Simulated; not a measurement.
Start of a relaxation of ZnCu2Br3:

```yaml
crystal:
  lattice:
    - [3.99940, 0.00000, 0.00000]
    - [0.00000, 3.99940, 0.00000]
    - [0.00000, 0.00000, 8.82732]
  atoms:
    - { symbol: Zn, position: [0.00000, 0.00000, 0.00000] }
    - { symbol: Cu, position: [0.00000, 0.50000, 0.73650] }
    - { symbol: Cu, position: [0.50000, 0.00000, 0.26350] }
    - { symbol: Br, position: [0.50000, 0.50000, 0.00000] }
    - { symbol: Br, position: [0.00000, 0.50000, 0.38350] }
    - { symbol: Br, position: [0.50000, 0.00000, 0.61650] }
```

Level of theory: DFT PBE, scalar-relativistic, plane waves, PAW. Cutoff 420 eV, Gaussian smearing, Γ-centred meshes. Cell and atoms relax first on a coarse mesh, the cell is then made exact in the group found at 0.06 to 0.08 Å, and last on a converged mesh; the steps can't lower the symmetry of their start. Collinear spin, starting moments Cu 1.0 (×2) μB; the moments died out early, so the last step has no spin.

A guess keeps its type if space group and coordination stay and the shape of the cell changes little (axis ratios within about 15 %, angles within 6°); the volume may change.

Question: Does it keep its structure type, or change into something else?

Answer: It doesn't keep its type. The symmetry stays P-4m2 (No. 115). The volume per atom grows by 15.0 %, from 23.5 to 27.1 Å³. The shortest distance goes from 2.83 Å (Zn–Br) to 2.37 Å (Cu–Br). The ratio c/a of the conventional cell changes by a factor of 1.41. Counting neighbours within 15 % of an atom's shortest distance, the start has Br 5/8, Cu 9, Zn 8 and the end Br 1/4, Cu 1, Zn 4. In detail, at the end Zn is surrounded by 4 Br at 2.64 Å; Cu has 1 Br at 2.37 Å, 4 Br at 2.87 Å and 4 Cu at 2.92 Å; around Br on a site of symmetry -4m2 lie 4 Zn at 2.64 Å; 1 more site not described.

```cif
data_structure
_symmetry_space_group_name_H-M 'P-4m2'
_symmetry_Int_Tables_number 115
_cell_length_a 3.7358
_cell_length_b 3.7358
_cell_length_c 11.6370
_cell_angle_alpha 90.000
_cell_angle_beta 90.000
_cell_angle_gamma 90.000
_cell_volume 162.41
loop_
_atom_site_label
_atom_site_type_symbol
_atom_site_symmetry_multiplicity
_atom_site_Wyckoff_symbol
_atom_site_fract_x
_atom_site_fract_y
_atom_site_fract_z
_atom_site_occupancy
Zn1 Zn 1 a 0.00000 0.00000 0.00000 1
Cu1 Cu 2 g 0.00000 0.50000 0.55359 1
Br1 Br 1 b 0.50000 0.50000 0.00000 1
Br2 Br 2 g 0.00000 0.50000 0.34998 1
```

The last run used an 8×8×4 mesh (in the run's order of axes) for its 6-atom cell and Gaussian smearing of 0.10 eV. No dispersion correction is applied, so the spacing and binding between layers, chains or molecules are poorly described. No Hubbard U is applied to the open shell of Cu. An odd number of electrons in the primitive cell allows no gap without spin; a larger cell or a magnetic state could open one. A structure relaxed within its symmetry needn't be a true minimum. Another cell of the same search, in P-62m, lies 49 meV/atom lower, so this cell isn't the stable form at this level.

In counts of neighbours, a slash parts the counts of unlike sites.

Run times: 4 of the runs behind this (PBE cell relaxation; inputs of 6 atoms) took 67 s to 9.4 min of wall time each, on one thread of Arm Neoverse V2. Launch command: `dft run input.yaml --threads 1 --pin off --max-ram 2560MiB --backend cpu --events-out ev --progress --plain --runs-dir out`. The hosts were shared, so the times are rough. The program was a development build.
